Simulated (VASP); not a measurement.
# Ga on the In site in a supercell of InP, part 2 of 5

Wanted: what Ga on the In site costs in InP and how the lattice relaxes round it. The start is a cell from a database of measured crystal structures.

VASP 6.6.1, plane waves and PAW; the level of theory is named at each step.

So far. Step 2 (Relaxing the host crystal): The run ended after 3 ionic steps, 0.015 eV below its first step, once forces and stress met EDIFFG = -0.02.

The database entry behind the starting cell differs from later determinations by our own check (0.1 to 0.3 % short, probably kX units), so it need not match the best structure at ambient conditions.

**3. The perfect supercell**

Level of this step: PBEsol; plane waves and PAW (In, P) (VASP).

System of this step: InP. The cell holds 54 atoms: 27 In and 27 P. Its edges and angles: a = 12.581 Å, b = 12.581 Å, c = 12.581 Å, α = 60.0°, β = 60.0°, γ = 60.0°. It derives from InP.

The same cell, mesh and cutoff without the defect give the energy to subtract and, in a gapped host, the band edges to count from, so that most errors cancel.

The input, INCAR:

```
SYSTEM = InP
PREC = Normal
ENCUT = 300
EDIFF = 1E-05
NELM = 120
ISMEAR = 0
SIGMA = 0.05
LREAL = Auto
ALGO = Fast
GGA = PS
NBANDS = 152
LORBIT = 11
LWAVE = .FALSE.
LCHARG = .FALSE.
KPAR = 4
NCORE = 2
LASPH = .TRUE.
```

The input, POSCAR:

```
InP
1.0
    0.0000000000      8.8963177857      8.8963177857
    8.8963177857      0.0000000000      8.8963177857
    8.8963177857      8.8963177857      0.0000000000
In P
27 27
Direct
    0.0000000000      0.0000000000      0.0000000000
    0.0000000000      0.0000000000      0.3333333333
    0.0000000000      0.0000000000      0.6666666667
    0.0000000000      0.3333333333      0.0000000000
    0.0000000000      0.3333333333      0.3333333333
    0.0000000000      0.3333333333      0.6666666667
    0.0000000000      0.6666666667      0.0000000000
    0.0000000000      0.6666666667      0.3333333333
    0.0000000000      0.6666666667      0.6666666667
    0.3333333333      0.0000000000      0.0000000000
    0.3333333333      0.0000000000      0.3333333333
    0.3333333333      0.0000000000      0.6666666667
    0.3333333333      0.3333333333      0.0000000000
    0.3333333333      0.3333333333      0.3333333333
    0.3333333333      0.3333333333      0.6666666667
    0.3333333333      0.6666666667      0.0000000000
    0.3333333333      0.6666666667      0.3333333333
    0.3333333333      0.6666666667      0.6666666667
    0.6666666667      0.0000000000      0.0000000000
    0.6666666667      0.0000000000      0.3333333333
    0.6666666667      0.0000000000      0.6666666667
    0.6666666667      0.3333333333      0.0000000000
    0.6666666667      0.3333333333      0.3333333333
    0.6666666667      0.3333333333      0.6666666667
    0.6666666667      0.6666666667      0.0000000000
    0.6666666667      0.6666666667      0.3333333333
    0.6666666667      0.6666666667      0.6666666667
    0.2500000000      0.2500000000      0.2500000000
    0.2500000000      0.2500000000      0.5833333333
    0.2500000000      0.2500000000      0.9166666667
    0.2500000000      0.5833333333      0.2500000000
    0.2500000000      0.5833333333      0.5833333333
    0.2500000000      0.5833333333      0.9166666667
    0.2500000000      0.9166666667      0.2500000000
    0.2500000000      0.9166666667      0.5833333333
    0.2500000000      0.9166666667      0.9166666667
    0.5833333333      0.2500000000      0.2500000000
    0.5833333333      0.2500000000      0.5833333333
    0.5833333333      0.2500000000      0.9166666667
    0.5833333333      0.5833333333      0.2500000000
    0.5833333333      0.5833333333      0.5833333333
    0.5833333333      0.5833333333      0.9166666667
    0.5833333333      0.9166666667      0.2500000000
    0.5833333333      0.9166666667      0.5833333333
    0.5833333333      0.9166666667      0.9166666667
    0.9166666667      0.2500000000      0.2500000000
    0.9166666667      0.2500000000      0.5833333333
    0.9166666667      0.2500000000      0.9166666667
    0.9166666667      0.5833333333      0.2500000000
    0.9166666667      0.5833333333      0.5833333333
    0.9166666667      0.5833333333      0.9166666667
    0.9166666667      0.9166666667      0.2500000000
    0.9166666667      0.9166666667      0.5833333333
    0.9166666667      0.9166666667      0.9166666667
```

The input, KPOINTS:

```
Automatic mesh
0
Gamma
2 2 2
0 0 0
```

PAW data sets: In and P (PBE family, release 64).

Command:

```console
$ mpirun -np 8 vasp_std
```

Log:

```text
[banner, memory and clock lines left out]
running    8 mpi-ranks, on    1 nodes
 distrk:  each k-point on    2 cores,    4 groups
 distr:  one band on    2 cores,    1 groups

 POSCAR found type information on POSCAR InP
 POSCAR found :  2 types and      54 ions
 [... a notice as in an earlier step ...]

 LDA part: xc-table for (Slater+PW92), standard interpolation
 POSCAR, INCAR and KPOINTS ok, starting setup
 FFT: planning ... GRIDC
 FFT: planning ... GRID_SOFT
 FFT: planning ... GRID
 WAVECAR not read
 entering main loop
       N       E                     dE             d eps       ncg     rms          rms(c)
DAV:   1     0.644223399330E+03    0.64422E+03   -0.55040E+04   912   0.729E+02
DAV:   2    -0.183252280593E+03   -0.82748E+03   -0.79129E+03  1096   0.147E+02
DAV:   3    -0.253156313166E+03   -0.69904E+02   -0.69045E+02  1120   0.445E+01
DAV:   4    -0.254899379438E+03   -0.17431E+01   -0.17302E+01  1112   0.802E+00
DAV:   5    -0.254954755606E+03   -0.55376E-01   -0.55220E-01  1160   0.133E+00    0.288E+01
RMM:   6    -0.245628830776E+03    0.93259E+01   -0.14374E+01   915   0.484E+00    0.165E+01
RMM:   7    -0.244472460140E+03    0.11564E+01   -0.15952E+01   945   0.491E+00    0.470E+00
RMM:   8    -0.244173722922E+03    0.29874E+00   -0.32094E+00   937   0.283E+00    0.145E+00
RMM:   9    -0.244125891292E+03    0.47832E-01   -0.39279E-01  1063   0.110E+00    0.851E-01
RMM:  10    -0.244127190782E+03   -0.12995E-02   -0.57090E-02  1140   0.457E-01    0.367E-01
RMM:  11    -0.244127985150E+03   -0.79437E-03   -0.20763E-02  1082   0.264E-01    0.246E-01
RMM:  12    -0.244127919006E+03    0.66145E-04   -0.23433E-03  1157   0.112E-01    0.200E-01
RMM:  13    -0.244127593933E+03    0.32507E-03   -0.54567E-03  1079   0.109E-01    0.389E-01
RMM:  14    -0.244127485957E+03    0.10798E-03   -0.68792E-04  1090   0.544E-02    0.437E-02
RMM:  15    -0.244127489833E+03   -0.38762E-05   -0.17111E-04  1140   0.235E-02    0.456E-02
RMM:  16    -0.244127513747E+03   -0.23913E-04   -0.42342E-05   909   0.114E-02    0.596E-02
RMM:  17    -0.244127448201E+03    0.65546E-04   -0.90343E-05  1047   0.136E-02    0.193E-02
RMM:  18    -0.244127444774E+03    0.34271E-05   -0.13116E-04  1044   0.144E-02    0.165E-02
RMM:  19    -0.244127444641E+03    0.13310E-06   -0.91050E-06   642   0.586E-03
   1 F= -.24412744E+03 E0= -.24412744E+03  d E =-.244943E-11
```

The job ended after 80 s (8 MPI ranks of Intel Xeon Platinum 8259CL at 2.50GHz (Skylake/Cascade Lake), shared host; peak memory 2.9 GiB; 10 min of CPU time).

Parts of OUTCAR (step 3):

```text
  LATTYP: Found a face centered cubic cell.
 ALAT       =    17.7926355714

The static configuration has the point symmetry T_d .

 Found      3 irreducible k-points:

   k-points           NKPTS =      3   k-points in BZ     NKDIM =      3   number of bands    NBANDS=    152

   dimension x,y,z NGX =    54 NGY =   54 NGZ =   54
   dimension x,y,z NGXF=   108 NGYF=  108 NGZF=  108

   ENCUT  =  300.0 eV  22.05 Ry    4.70 a.u.  17.77 17.77 17.77*2*pi/ulx,y,z

   NELECT =     216.0000    total number of electrons

 E-fermi :   3.6896

 k-point     1 :       0.0000    0.0000    0.0000
  band No.  band energies     occupation
    ...
    104       2.7097      2.00000
    105       2.7097      2.00000
    106       3.4538      2.00000
    107       3.4539      2.00000
    108       3.4539      2.00000
    109       3.9354      0.00000
    110       4.9742      0.00000
    111       4.9742      0.00000
    112       4.9742      0.00000
    113       4.9742      0.00000
    ...

 k-point     2 :       0.5000    0.0000    0.0000
  band No.  band energies     occupation
    ...
    104       2.5235      2.00000
    105       3.1619      2.00000
    106       3.1619      2.00000
    107       3.1619      2.00000
    108       3.1619      2.00000
    109       4.8209      0.00000
    110       5.0981      0.00000
    111       5.0981      0.00000
    112       5.6370      0.00000
    113       5.6370      0.00000
    ...

  Total       -1.2989257     -1.2989257     -1.2989257      0.0000000     -0.0000000      0.0000000
  in kB       -1.4778625     -1.4778625     -1.4778625      0.0000000     -0.0000000      0.0000000
  external PRESSURE =      -1.4778625 kB  Pullay stress =       0.0000000 kB

  energy-cutoff  :      300.00
  volume of cell :     1408.19
      direct lattice vectors                 reciprocal lattice vectors
     0.000000000  8.896317786  8.896317786    -0.056203028  0.056203028  0.056203028
     8.896317786  0.000000000  8.896317786     0.056203028 -0.056203028  0.056203028
     8.896317786  8.896317786  0.000000000     0.056203028  0.056203028 -0.056203028

 POSITION                                       TOTAL-FORCE (eV/Angst)
 -----------------------------------------------------------------------------------
      0.00000      0.00000      0.00000         0.000000     -0.000000      0.000000
      2.96544      2.96544      0.00000         0.000000     -0.000000      0.000000
      5.93088      5.93088      0.00000         0.000000     -0.000000      0.000000
      2.96544      0.00000      2.96544         0.000000     -0.000000      0.000000
      5.93088      2.96544      2.96544         0.000000     -0.000000      0.000000
      8.89632      5.93088      2.96544         0.000000     -0.000000      0.000000
      5.93088      0.00000      5.93088         0.000000      0.000000      0.000000
      8.89632      2.96544      5.93088         0.000000     -0.000000      0.000000
     11.86176      5.93088      5.93088        -0.000000     -0.000000      0.000000
      0.00000      2.96544      2.96544         0.000000     -0.000000      0.000000
      2.96544      5.93088      2.96544         0.000000     -0.000000      0.000000
      5.93088      8.89632      2.96544        -0.000000     -0.000000      0.000000
      2.96544      2.96544      5.93088         0.000000     -0.000000      0.000000
      5.93088      5.93088      5.93088         0.000000     -0.000000      0.000000
      8.89632      8.89632      5.93088         0.000000     -0.000000      0.000000
      5.93088      2.96544      8.89632         0.000000      0.000000      0.000000
      8.89632      5.93088      8.89632         0.000000     -0.000000      0.000000
     11.86176      8.89632      8.89632         0.000000     -0.000000      0.000000
      0.00000      5.93088      5.93088         0.000000     -0.000000      0.000000
      2.96544      8.89632      5.93088         0.000000     -0.000000      0.000000
      5.93088     11.86176      5.93088        -0.000000     -0.000000      0.000000
      2.96544      5.93088      8.89632         0.000000      0.000000      0.000000
      5.93088      8.89632      8.89632         0.000000     -0.000000      0.000000
      8.89632     11.86176      8.89632        -0.000000     -0.000000      0.000000
      5.93088      5.93088     11.86176         0.000000      0.000000      0.000000
      8.89632      8.89632     11.86176         0.000000     -0.000000      0.000000
     11.86176     11.86176     11.86176         0.000000     -0.000000      0.000000
      4.44816      4.44816      4.44816         0.000000      0.000000     -0.000000
      7.41360      7.41360      4.44816        -0.000000     -0.000000     -0.000000
     10.37904     10.37904      4.44816        -0.000000      0.000000     -0.000000
      7.41360      4.44816      7.41360        -0.000000      0.000000     -0.000000
     10.37904      7.41360      7.41360        -0.000000     -0.000000     -0.000000
     13.34448     10.37904      7.41360        -0.000000      0.000000     -0.000000
     10.37904      4.44816     10.37904         0.000000      0.000000     -0.000000
     13.34448      7.41360     10.37904         0.000000     -0.000000     -0.000000
     16.30992     10.37904     10.37904        -0.000000      0.000000     -0.000000
      4.44816      7.41360      7.41360         0.000000      0.000000     -0.000000
      7.41360     10.37904      7.41360        -0.000000     -0.000000     -0.000000
[...]
-----------------------------------------------------------------------------------
    total drift:                               -0.000001     -0.000001     -0.000029

  FREE ENERGIE OF THE ION-ELECTRON SYSTEM (eV)
  ---------------------------------------------------
  free  energy   TOTEN  =      -244.1274446408 eV

  energy  without entropy=     -244.1274446408  energy(sigma->0) =     -244.12744464

 total charge
# of ion       s       p       d       tot
------------------------------------------
    1        1.185   1.434   0.228   2.847
    2        1.185   1.434   0.228   2.847
    3        1.185   1.434   0.228   2.847
    4        1.185   1.434   0.228   2.847
    5        1.185   1.434   0.228   2.847
    6        1.185   1.434   0.228   2.847
    7        1.185   1.434   0.228   2.847
    8        1.185   1.434   0.228   2.847
    9        1.185   1.434   0.228   2.847
   10        1.185   1.434   0.228   2.847
   11        1.185   1.434   0.228   2.847
   12        1.185   1.434   0.228   2.847
   13        1.185   1.434   0.228   2.847
   14        1.185   1.434   0.228   2.847
   15        1.185   1.434   0.228   2.847
   16        1.185   1.434   0.228   2.847
   17        1.185   1.434   0.228   2.847
   18        1.185   1.434   0.228   2.847
   19        1.185   1.434   0.228   2.847
   20        1.185   1.434   0.228   2.847
   21        1.185   1.434   0.228   2.847
   22        1.185   1.434   0.228   2.847
   23        1.185   1.434   0.228   2.847
   24        1.185   1.434   0.228   2.847
   25        1.185   1.434   0.228   2.847
   26        1.185   1.434   0.228   2.847
   27        1.185   1.434   0.228   2.847
   28        1.032   1.470   0.000   2.502
   29        1.032   1.470   0.000   2.502
   30        1.032   1.470   0.000   2.502
   31        1.032   1.470   0.000   2.502
   32        1.032   1.470   0.000   2.502
   33        1.032   1.470   0.000   2.502
   34        1.032   1.470   0.000   2.502
   35        1.032   1.470   0.000   2.502
   36        1.032   1.470   0.000   2.502
   37        1.032   1.470   0.000   2.502
[...]
--------------------------------------------------
tot         59.871  78.401   6.151 144.423

[... 1 part as in an earlier step ...]

[... 4 further parts left out ...]
```

Numbers from this step:

| Quantity | Value |
| --- | --- |
| electronic cycles | 19 |
| electrons | 216 |
| free energy (TOTEN) | -244.1274 eV |
| Fermi energy | 3.690 eV |
| gap on the k-mesh | 0.4815 eV |

No direct gap is given, since this cell folds other wave vectors onto the zone centre.

The perfect cell has a gap of 0.48 eV on this mesh, with its valence-band top at 3.454 eV, and only the neutral defect is run.

(Part 2 of 5 ends here.)

[Lines on the potential files, build, host, timing and source positions are cut from VASP's logs without a mark.]

[Logs are printed without paths, hosts, clocks, repeated set-up lines and the standing remarks that a program may print on its own settings, such as how far it seeks lower states.]

[Hosts, paths, dates, database ids (printed as entryN), source tags and the programs' standing remarks are cut or masked in the printed files.]

[In band tables of VASP the shares of atoms and orbitals are scaled to a sum of 1 inside the atoms' spheres.]

[Runs that stopped without an error message from VASP are left out.]
